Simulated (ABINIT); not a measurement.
# CuO (P4/nmm) in ABINIT: single point with SCAN

Aim: the single point of CuO with SCAN.

All numbers are computed with ABINIT 10.8.3 (patched build); they aren't measurements. Logs are shortened: lines on timing, memory, paths and dates and some standing lists are left out, and cuts for length are marked. The log counts tension as positive stress, the text compression.

## 1. The cell of the first run

Symmetry: P4/nmm, No. 129, tetragonal system. Conventional cell: a = 3.133 Å, b = 3.133 Å, c = 4.587 Å, α = 90.00°, β = 90.00°, γ = 90.00°. Cu (site symmetry -4m2) is surrounded by 4 O at 1.99 Å and 4 Cu at 2.22 Å. O (site symmetry 4mm) has 4 Cu at 1.99 Å as nearest neighbours.

The cell was built by a generator and needn't be a form met in nature.

## 2. Single point, SCAN (cell squeezed)

The input, run.abi:

```
# Pseudopotentials
pp_dirpath "./"
pseudos "29_Cu_19_1.7_1.9_pbe_n_v1.0.psp8, 08_O_6_1.2_1.4_pbe_n_v1.0.psp8"

# Structure
acell 5.9197147441 5.9197147441 8.667592936
rprim
     1.0000000000     0.0000000000     0.0000000000
     0.0000000000     1.0000000000     0.0000000000
     0.0000000000     0.0000000000     1.0000000000
ntypat 2
znucl 29 8
natom 4
typat 1 1 2 2
xred
     0.0000000000     0.0000000000     0.0000000000
     0.5000000000     0.5000000000     0.0000000000
     0.5000000000     0.0000000000     0.2670000000
     0.0000000000     0.5000000000     0.7330000000
chkprim 0
chksymtnons 0
tolsym 1.0e-6

# Plane-wave basis
ecut 42.0

# k points
kptopt 1
ngkpt 6 6 4
nshiftk 1
shiftk 0.0 0.0 0.0

# Exchange and correlation
ixc -263267
usekden 1
nc_xccc_gspace 1
boxcutmin 3.0

# Bands and occupations
nband 30
occopt 3
tsmear 0.05 eV

# SCF cycle
nstep 100
tolvrs 1.0e-9

# Output
iomode 3
prtwf 0
prteig 0
prtebands 0
enunit 1
prtden 1
prtvha 1
prtvclmb 1
prtpot 1
```

Potentials or basis: SPMS NC PBE v1.0.

Launch:

```console
> abinit run.abi > log 2>&1
```

run.abo:

```text
.Version 10.8.3 of ABINIT
 Symmetries : space group P4/n m m (#129); Bravais tP (primitive tetrag.)
================================================================================
 Values of the parameters that define the memory need of the present run
     intxc =       0    ionmov =       0      iscf =       7    lmnmax =       6
     lnmax =       6     mgfft =      80  mpssoang =       3    mqgrid =    3001
     natom =       4  nloc_mem =       1    nspden =       1   nspinor =       1
    nsppol =       1      nsym =      16    n1xccc =    2501    ntypat =       2
    occopt =       3   xclevel =       2
       mpw =        3993          nfft =      233280          nkpt =          30
================================================================================
================================================================================

--------------------------------------------------------------------------------
------------- Echo of variables that govern the present computation ------------
--------------------------------------------------------------------------------
 -outvars: echo values of preprocessed input variables --------
            acell      5.9197147441E+00  5.9197147441E+00  8.6675929360E+00 Bohr
              amu      6.35460000E+01  1.59994000E+01
        boxcutmin      3.00000000E+00
          chkprim           0
      chksymtnons           0
             ecut      4.20000000E+01 Hartree
           enunit           1
              ixc     -263267
         kptrlatt        6    0    0      0    6    0      0    0    4
          kptrlen      3.46703717E+01
            natom           4
            nband          30
   nc_xccc_gspace           1
            ngfft          54      54      80
             nkpt          30
            nstep         100
             nsym          16
           ntypat           2
           occopt           3
        prtebands           0
           prteig           0
          prtkden           1
           prtpot           1
         prtvclmb           1
           prtvha           1
            prtwf           0
          spgroup         129
           tolsym      1.00000000E-06
           tolvrs      1.00000000E-09
           tsmear      1.83746611E-03 Hartree
            typat      1  1  2  2
          usekden           1
           xangst      0.0000000000E+00  0.0000000000E+00  0.0000000000E+00
                       1.5662890677E+00  1.5662890677E+00  0.0000000000E+00
                       1.5662890677E+00  0.0000000000E+00  1.2246469381E+00
                       0.0000000000E+00  1.5662890677E+00  3.3620457139E+00
            xcart      0.0000000000E+00  0.0000000000E+00  0.0000000000E+00
                       2.9598573721E+00  2.9598573721E+00  0.0000000000E+00
                       2.9598573721E+00  0.0000000000E+00  2.3142473139E+00
                       0.0000000000E+00  2.9598573721E+00  6.3533456221E+00
             xred      0.0000000000E+00  0.0000000000E+00  0.0000000000E+00
                       5.0000000000E-01  5.0000000000E-01  0.0000000000E+00
                       5.0000000000E-01  0.0000000000E+00  2.6700000000E-01
                       0.0000000000E+00  5.0000000000E-01  7.3300000000E-01
            znucl       29.00000    8.00000

================================================================================

 chkinp: Checking input parameters for consistency.

================================================================================
== DATASET  1 ==================================================================

--- !DatasetInfo
iteration_state: {dtset: 1, }
dimensions: {natom: 4, nkpt: 30, mband: 30, nsppol: 1, nspinor: 1, nspden: 1, mpw: 3993, }
cutoff_energies: {ecut:  42.0, pawecutdg:  -1.0, }
electrons: {nelect:   5.00000000E+01, charge:   0.00000000E+00, occopt:   3.00000000E+00, tsmear:   1.83746611E-03, }
meta: {optdriver: 0, ionmov: 0, optcell: 0, iscf: 7, paral_kgb: 0, }
...

 Real(R)+Recip(G) space primitive vectors, cartesian coordinates (Bohr,Bohr^-1):
 R(1)=  5.9197147  0.0000000  0.0000000  G(1)=  0.1689271  0.0000000  0.0000000
 R(2)=  0.0000000  5.9197147  0.0000000  G(2)=  0.0000000  0.1689271  0.0000000
 R(3)=  0.0000000  0.0000000  8.6675929  G(3)=  0.0000000  0.0000000  0.1153723
 Unit cell volume ucvol=  3.0373866E+02 bohr^3
 Angles (23,13,12)=  9.00000000E+01  9.00000000E+01  9.00000000E+01 degrees

 getcut: wavevector=  0.0000  0.0000  0.0000  ngfft=  54  54  80
         ecut(hartree)=     42.000   => boxcut(ratio)=   3.12682

 getcut : COMMENT -
  Note that boxcut > 2.2 ; recall that boxcut=Gcut(box)/Gcut(sphere) = 2
  is sufficient for exact treatment of convolution.
  Such a large boxcut is a waste : you could raise ecut
  e.g. ecut=  102.658690 Hartrees makes boxcut=2

[... 57 lines left out ...]
  sigma(3 3)=  3.41372339E-04  sigma(2 1)=  0.00000000E+00

--- !ResultsGS
iteration_state: {dtset: 1, }
comment   : Summary of ground state results
lattice_vectors:
- [  5.9197147,   0.0000000,   0.0000000, ]
- [  0.0000000,   5.9197147,   0.0000000, ]
- [  0.0000000,   0.0000000,   8.6675929, ]
lattice_lengths: [   5.91971,    5.91971,    8.66759, ]
lattice_angles: [ 90.000,  90.000,  90.000, ] # degrees, (23, 13, 12)
lattice_volume:   3.0373866E+02
convergence: {deltae:  2.018E-11, res2:  8.006E-10, residm:  2.157E-06, diffor: null, }
etotal    :  -3.99706504E+02
entropy   :   0.00000000E+00
fermie    :   1.01231657E-01
cartesian_stress_tensor: # hartree/bohr^3
- [ -1.07843988E-03,   0.00000000E+00,   0.00000000E+00, ]
- [  0.00000000E+00,  -1.07843988E-03,   0.00000000E+00, ]
- [  0.00000000E+00,   0.00000000E+00,   3.41372339E-04, ]
pressure_GPa:   1.7805E+01
xred      :
- [  0.0000E+00,   0.0000E+00,   0.0000E+00, Cu]
- [  5.0000E-01,   5.0000E-01,   0.0000E+00, Cu]
- [  5.0000E-01,   0.0000E+00,   2.6700E-01,  O]
- [  0.0000E+00,   5.0000E-01,   7.3300E-01,  O]
cartesian_forces: # hartree/bohr
- [  1.99889929E-31,  -7.49587232E-32,  -0.00000000E+00, ]
- [ -6.66299762E-32,   2.24876170E-31,  -0.00000000E+00, ]
- [ -6.66299762E-32,  -7.49587232E-32,  -1.45896120E-02, ]
- [ -6.66299762E-32,  -7.49587232E-32,   1.45896120E-02, ]
force_length_stats: {min:   2.13482537E-31, max:   1.45896120E-02, mean:   7.29480602E-03, }
...

 Integrated electronic density in atomic spheres:
 ------------------------------------------------
 Atom  Sphere_radius  Integrated_density
    1        2.00000         17.45939468
    2        2.00000         17.45939468
    3        2.00000          6.07015836
    4        2.00000          6.07015836
================================================================================

 ----iterations are completed or convergence reached----

 Mean square residual over all n,k,spin=   26.642E-10; max=  21.568E-07
 reduced coordinates (array xred) for    4 atoms
       0.000000000000      0.000000000000      0.000000000000
       0.500000000000      0.500000000000      0.000000000000
       0.500000000000      0.000000000000      0.267000000000
       0.000000000000      0.500000000000      0.733000000000
 rms dE/dt=  5.1626E-02; max dE/dt=  1.2646E-01; dE/dt below (all hartree)
    1      -0.000000000000      0.000000000000      0.000000000000
    2       0.000000000000     -0.000000000000      0.000000000000
    3       0.000000000000      0.000000000000      0.126456818255
    4       0.000000000000      0.000000000000     -0.126456818255

 cartesian coordinates (angstrom) at end:
    1      0.00000000000000     0.00000000000000     0.00000000000000
    2      1.56628906774951     1.56628906774951     0.00000000000000
    3      1.56628906774951     0.00000000000000     1.22464693808490
    4      0.00000000000000     1.56628906774951     3.36204571391846

 cartesian forces (hartree/bohr) at end:
    1      0.00000000000000    -0.00000000000000    -0.00000000000000
    2     -0.00000000000000     0.00000000000000    -0.00000000000000
    3     -0.00000000000000    -0.00000000000000    -0.01458961203983
    4     -0.00000000000000    -0.00000000000000     0.01458961203983
 frms,max,avg= 5.9561842E-03 1.4589612E-02   0.000E+00  0.000E+00  0.000E+00 h/b

 cartesian forces (eV/Angstrom) at end:
    1      0.00000000000000    -0.00000000000000    -0.00000000000000
    2     -0.00000000000000     0.00000000000000    -0.00000000000000
    3     -0.00000000000000    -0.00000000000000    -0.75022801527422
    4     -0.00000000000000    -0.00000000000000     0.75022801527422
 frms,max,avg= 3.0627930E-01 7.5022802E-01   0.000E+00  0.000E+00  0.000E+00 e/A
 length scales=  5.919714744100  5.919714744100  8.667592936000 bohr
              =  3.132578135499  3.132578135499  4.586692652003 angstroms
 Fermi (or HOMO) energy (eV) =   2.75465   Average Vxc (eV)= -12.22887
 Eigenvalues (   eV  ) for nkpt=  30  k points:
 kpt#   1, nband= 30, wtk=  0.00694, kpt=  0.0000  0.0000  0.0000 (reduced coord)
-115.11465 -115.05205  -70.38413  -70.38413  -70.26012  -70.20602  -70.14261  -70.14261
 -17.79589  -16.99708   -4.26288   -3.19780   -2.63103   -2.63103   -2.15367   -1.24318
  -1.24318    0.75165    0.80642    1.42389    1.61547    1.61547    2.25269    2.35981
   3.23584    3.23584    3.86730    9.58789   14.56933   14.56933
 prteigrs : prtvol=0 or 1, do not print more k-points.

--- !EnergyTerms
iteration_state     : {dtset: 1, }
comment             : Components of total free energy in Hartree
kinetic             :  1.79282336935794E+02
hartree             :  1.72432542705452E+02
xc                  : -5.33960058171331E+01
Ewald energy        : -1.94993915502731E+02
psp_core            :  1.30952163396042E+01
local_psp           : -4.00992637413532E+02
non_local_psp       : -1.15132060297927E+02
internal            : -3.99704523050473E+02
'-kT*entropy'       : -1.98111300568902E-03
total_energy        : -3.99706504163479E+02
total_energy_eV     : -1.08765680698232E+04
band_energy         : -5.09349387630794E+01
...

 Cartesian components of stress tensor (hartree/bohr^3)
  sigma(1 1)= -1.07843988E-03  sigma(3 2)=  0.00000000E+00
  sigma(2 2)= -1.07843988E-03  sigma(3 1)=  0.00000000E+00
  sigma(3 3)=  3.41372339E-04  sigma(2 1)=  0.00000000E+00

-Cartesian components of stress tensor (GPa)         [Pressure=  1.7805E+01 GPa]
- sigma(1 1)= -3.17287966E+01  sigma(3 2)=  0.00000000E+00
- sigma(2 2)= -3.17287966E+01  sigma(3 1)=  0.00000000E+00
- sigma(3 3)=  1.00435210E+01  sigma(2 1)=  0.00000000E+00

== END DATASET(S) ==============================================================
================================================================================

 -outvars: echo values of variables after computation  --------
            acell      5.9197147441E+00  5.9197147441E+00  8.6675929360E+00 Bohr
           etotal     -3.9970650416E+02
            fcart      1.9988992865E-31 -7.4958723244E-32 -0.0000000000E+00
                      -6.6629976217E-32  2.2487616973E-31 -0.0000000000E+00
                      -6.6629976217E-32 -7.4958723244E-32 -1.4589612040E-02
                      -6.6629976217E-32 -7.4958723244E-32  1.4589612040E-02
           strten     -1.0784398759E-03 -1.0784398759E-03  3.4137233941E-04
                       0.0000000000E+00  0.0000000000E+00  0.0000000000E+00
           xangst      0.0000000000E+00  0.0000000000E+00  0.0000000000E+00
                       1.5662890677E+00  1.5662890677E+00  0.0000000000E+00
                       1.5662890677E+00  0.0000000000E+00  1.2246469381E+00
                       0.0000000000E+00  1.5662890677E+00  3.3620457139E+00
             xred      0.0000000000E+00  0.0000000000E+00  0.0000000000E+00
                       5.0000000000E-01  5.0000000000E-01  0.0000000000E+00
                       5.0000000000E-01  0.0000000000E+00  2.6700000000E-01
                       0.0000000000E+00  5.0000000000E-01  7.3300000000E-01
 Calculation completed.
```

It took 11 min on 1 thread of AMD EPYC 9R45 (Zen 5), shared host; peak memory 0.21 GiB.

What came out:

```yaml
Free_energy: -10876.5681 eV
Pressure: 17.8 GPa
Largest_force: 0.750 eV/Å
Band_gap_on_the_k_mesh: none (metal or under the smearing width)
Valence_electrons_inside_the_program's_atomic_spheres: Cu 17.46; O 6.07
```

Forces on the atoms (eV/Å):
```
Cu   0.000  0.000  0.000
Cu   0.000  0.000  0.000
O    0.000  0.000 -0.750
O    0.000  0.000  0.750
```

Levels at points of the mesh, in eV from the Fermi level:
```
           k point  band 22  band 23  band 24  band 25  band 26  band 27  band 28  band 29
(0.00, 0.00, 0.00)    -1.14    -0.50    -0.39     0.48     0.48     1.11     6.83    11.81
(0.50, 0.00, 0.00)    -2.49    -0.27    -0.27    -0.01    -0.01     5.70     5.70    11.23
(0.50, 0.50, 0.00)    -1.72    -1.69    -1.69    -0.42    -0.42     5.95     5.95    10.09
(0.00, 0.00, 0.50)    -1.02    -0.87    -0.50     0.28     0.28     2.92     5.91    11.81
(0.50, 0.00, 0.50)    -2.53     0.04     0.04     0.12     0.12     5.48     5.48    10.30
(0.50, 0.50, 0.50)    -1.93    -1.72    -1.72    -0.30    -0.30     7.02     7.02    10.11
```

Caveat: a meta-GGA on potentials with a model core is unreliable; the potentials were made for another functional, which shifts forces and pressure; the run has no spin polarisation; semilocal functionals often make such compounds metallic where correlation or magnetic order opens a gap, which also shifts bond lengths.
